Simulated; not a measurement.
# Hg2TeS: the cost of one run

Method: plane waves, PAW.

### 1 The structure to begin with

The structure is trigonal, space group R3m (No. 160). Conventional cell: a = 4.422 Å, b = 4.422 Å, c = 21.738 Å, α = 90.00°, β = 90.00°, γ = 120.00°. S (site symmetry 3m) has 4 Hg at 2.54 to 2.66 Å as nearest neighbours. Te (site symmetry 3m) is surrounded by 4 Hg at 2.79 to 2.83 Å. Hg (site symmetry 3m) is surrounded by 3 S at 2.66 Å and 1 Te at 2.83 Å. Around Hg (site symmetry 3m) lie 1 S at 2.54 Å and 3 Te at 2.79 Å.

Coordinates:

```
S Te Hg
1.0
     2.21078    1.27640    7.24610
    -2.21078    1.27640    7.24610
     0.00000   -2.55279    7.24610
S Te Hg
1 1 2
Direct
  0.99930 0.99930 0.99930
  0.50199 0.50199 0.50199
  0.63240 0.63240 0.63240
  0.11631 0.11631 0.11631
```

Cell and atoms come from an earlier r2SCAN relaxation. No run includes spin-orbit coupling, which matters for Hg, Te.

### 2 PBE, anion s p, 4×4×4

Input file input.yaml:

```yaml
crystal:
  lattice:
    - [2.2107848687, 1.2763972391, 7.2460967475]
    - [-2.2107848687, 1.2763972391, 7.2460967475]
    - [0.0, -2.5527944782, 7.2460967475]
  atoms:
    - { symbol: S, position: [-0.0007002287, -0.0007002287, -0.0007002287] }
    - { symbol: Te, position: [0.5019871246, 0.5019871246, 0.5019871246] }
    - { symbol: Hg, position: [0.6324021183, 0.6324021183, 0.6324021183] }
    - { symbol: Hg, position: [0.1163109858, 0.1163109858, 0.1163109858] }
kpoints:
  mp_grid: { grid: [6, 6, 6] }
  band_path:
    path:
      - [[0.0, 0.0, 0.0], [-0.5, -0.5, -0.5], [-0.5, -0.1873524607216, -0.8126475392784]]
      - [[-0.1873524607216, 0.1873524607216, -0.5], [9.880729710215e-17, -7.789018520138e-17, -0.5], [0.0, 0.0, 0.0], [1.621538212362e-16, 0.3436762303608, -0.3436762303608]]
      - [[-0.3436762303608, -1.557803704028e-16, -0.6563237696392], [-0.5, -8.510137748135e-17, -0.5], [0.0, 0.0, 0.0]]
    npoints: 10
hamiltonian:
  xc: pbe
scf:
  occupations: { method: fermi_dirac, width: 0.02 }
  n_extra_bands: 6
output:
  forces: false
  stress: false
  eigenvalues: true
  wannier:
    kmesh: [4, 4, 4]
    projections: [{ species: S, l: s }, { species: S, l: p }]
    minimise: true
    write_hr: true
    conv_tol: 1.0e-08
    max_iter: 3000
```

Started as:

```console
$ dft run input.yaml --threads 4 --pin off --max-ram 3686MiB --backend cpu --events-out ev --progress --plain --runs-dir out
```

Q: Estimate wall time and peak memory on 4 threads of Arm Neoverse N1, shared host.

About 16 s, with a peak of 0.55 GiB.
